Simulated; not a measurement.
Method: DFT PBE, scalar-relativistic, plane waves, PAW. Settings: cutoff 420 eV, Γ-centred meshes spaced at most about 0.3 Å⁻¹, and about 0.25 Å⁻¹ or finer for metals (2π included), Gaussian smearing. No spin polarisation.

These are static total energies at zero pressure.

Two forms of La2HfO2 were relaxed alike.

A.

```
La Hf O
1.0
     3.97808    0.00000    0.00000
    -1.98904    3.44512    0.00000
     0.00000    0.00000    9.15704
La Hf O
2 1 2
Cartesian
  0.0000 2.2967 2.7277
  1.9890 1.1484 6.4294
  0.0000 0.0000 0.0000
  0.0000 0.0000 2.0581
  0.0000 0.0000 7.0989
```

B.

```
La Hf O
1.0
     3.97241    0.00000    0.00000
    -1.98620    3.44021    0.00000
     0.00000    0.00000    9.20870
La Hf O
2 1 2
Direct
  0.66667 0.33333 0.70321
  0.66667 0.33333 0.29679
  0.00000 0.00000 0.00000
  0.00000 0.00000 0.77640
  0.00000 0.00000 0.22360
```

Problem. Which is lower in energy, and by how much?

Solution. A is lower, by 15 meV/atom. A has space group P-3m1 (No. 164), 25.1 Å³/atom and no gap on its mesh; B has space group P-6m2 (No. 187), 25.2 Å³/atom and no gap. Counting O atoms around Hf and La (those within 1.25 times the shortest such distance or 1.15 times the sum of covalent radii), A and B both have La 3, Hf 2. Both come from invented guesses. The lowest form computed isn't among them: it has space group Cmmm (No. 65), 22.9 Å³/atom and lies 49 meV/atom below the best shown.

The k mesh leaves some 4 meV/atom of noise in the energy of each metallic cell. These runs have no spin–orbit coupling, which can matter for Hf. Cells relaxed within their symmetry can be saddle points. Some candidate types were left out of the draw beforehand, so a known form may be missing.

A and B share the same building block: Hf sits in a linear O–Hf–O unit, and each O is also bound to three La. What separates them is the La sublattice. Across the oxygen-free gap the La layers are staggered in A but directly atop one another in B, which also turns the La cage around Hf from an antiprism into a prism. The preference for A by 15 meV/atom therefore probably reflects metal–metal packing and cation repulsion rather than Hf–O or La–O bonding.

The missing gap fits the electron count. Two oxide ions cannot take up all the valence electrons of two La and one Hf, so the remainder occupy metal d-derived bands. Two-fold coordination is very low for Hf, which usually binds six to eight O in its oxides. The denser Cmmm form, at 22.9 Å³/atom, suggests that closer packing, with better metal–metal contact, is favoured. None of this shows that such an oxygen-poor compound would resist separating into La2O3 and the metals.
